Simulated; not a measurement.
NaHg:

```
CELL_PARAMETERS angstrom
3.94287 0.00000 0.00000
0.00000 3.94287 0.00000
0.00000 0.00000 3.61264
ATOMIC_POSITIONS crystal
Na 0.00000 0.00000 0.00000
Hg 0.50000 0.50000 0.00000
```

The cell was built by a generator and needn't be a form met in nature.

```yaml
Program: an electronic-structure code
Task: relaxation of cell and atoms
Functional: PBE
Potentials_or_basis: built-in PAW
Cutoff: "420 eV (not typed: the program's choice for these potentials)"
k_mesh: 7 × 7 × 7
Occupations: fermi-dirac, width 0.05 eV
Spin: no spin polarisation
```

At the start: volume 28.08 Å³/atom.

Q: Where does the relaxation end?

A: It ends after 11 steps and the volume is 30.41 Å³/atom (+8.3 %); space group P4/mmm (No. 123, to 0.05 Å).

Step by step:
```tsv
step	energy change (eV)	largest force (eV/Å)	volume (Å³)
1	0.0000	0.0000	56.16
2	-0.2118	0.0000	59.98
3	-0.3136	0.0000	61.43
4	-0.3414	0.0000	61.00
5	-0.3428	0.0000	60.58
6	-0.3429	0.0000	60.30
7	-0.3430	0.0000	60.16
8	-0.3481	0.0000	60.16
9	-0.3488	0.0000	60.68
10	-0.3489	0.0000	60.82
11	-0.3490	0.0000	60.82
```

Final structure:
```
Na Hg
1.0
     4.44577    0.00000    0.00000
     0.00000    4.44577    0.00000
     0.00000    0.00000    3.07722
Na Hg
1 1
Direct
  0.00000 0.00000 0.00000
  0.50000 0.50000 0.00000
```

Caveat: the plane-wave basis is chosen anew once the cell has moved, so the energies of steps on either side of that aren't comparable.

The PBE cell relaxation behind this (2 atoms in its input) took 12 s (wall time) on 2 threads of Arm Neoverse V2, with a peak memory of 0.35 GiB. The command was `dft run input.yaml --threads 2 --pin off --max-ram 5632MiB --backend cpu --events-out ev --progress --plain --runs-dir out`. The host was shared, and the program was a development build.
